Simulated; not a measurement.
**SrZrO2, before and after**

Recipe of this trial structure of SrZrO2: random cell by space group and Wyckoff sites (Pmmm, No. 47). Lengths were set from tabulated atomic sizes, so they are only a guess.

start.xyz

```xyz
4
Lattice="2.7133 0.0000 0.0000 0.0000 4.5335 0.0000 0.0000 0.0000 5.7389" Properties=species:S:1:pos:R:3 pbc="T T T"
Sr    0.0000    0.0000    0.0000
Zr    1.3567    2.2668    2.8695
O     0.0000    2.7862    0.0000
O     0.0000    1.7473    0.0000
```

Computed with DFT PBE, scalar-relativistic, plane waves, PAW. Cutoff 420 eV, Gaussian smearing, Γ-centred meshes. Cell and atoms relax first on a coarse mesh and then on a finer one. In between, the cell is made exact in the group found at 0.06 Å. In metals the finer mesh still leaves noise of several meV/atom or more. The steps can't lower the symmetry of their start. No spin polarisation.

end.xyz

```xyz
4
Lattice="2.9553 0.0000 0.0000 0.0000 2.9553 0.0000 0.0000 0.0000 7.0562" Properties=species:S:1:pos:R:3 pbc="T T T"
Sr    0.0000    0.0000    0.0000
Zr    1.4776    1.4776    3.5281
O     0.0000    0.0000    2.3523
O     0.0000    0.0000    4.7039
```

The symmetry goes from Pmmm (No. 47) to P4/mmm (No. 123). The volume per atom shrinks by 12.7 %, from 17.6 to 15.4 Å³. The shortest distance goes from 1.04 Å (O–O) to 2.35 Å (Sr–O and O–O). The energy falls by about 4.6 eV/atom (the start's value is from the coarse mesh). The end is written in a standard setting, so origin, axes and order of atoms can differ from the start's.

| Property | Result |
| --- | --- |
| Volume per atom | 15.41 Å³ |
| Density | 5.68 g/cm³ |
| Formation energy | −1.90 eV/atom |
| Gap on the 16×16×8 mesh of the 4-atom cell | 0 eV (a metal) |

Formation energies are uncorrected and refer to the elements' standard structures at the same level (O₂ as a molecule).

The last run used Gaussian smearing of 0.10 eV. The cell is a metal run without spin, though a test with spin on the coarse mesh kept 0.4 μB a cell, so a magnetic state probably lies lower. Symmetry constrained the relaxation, so the result can be a saddle point. In all, the 4 runs took 3.1 min on 1 thread of Arm Neoverse V1 (shared host). Another cell of SrZrO2 relaxed alike, in P4/mmm, lies 0.76 eV/atom lower, so this cell isn't the stable form at this level.
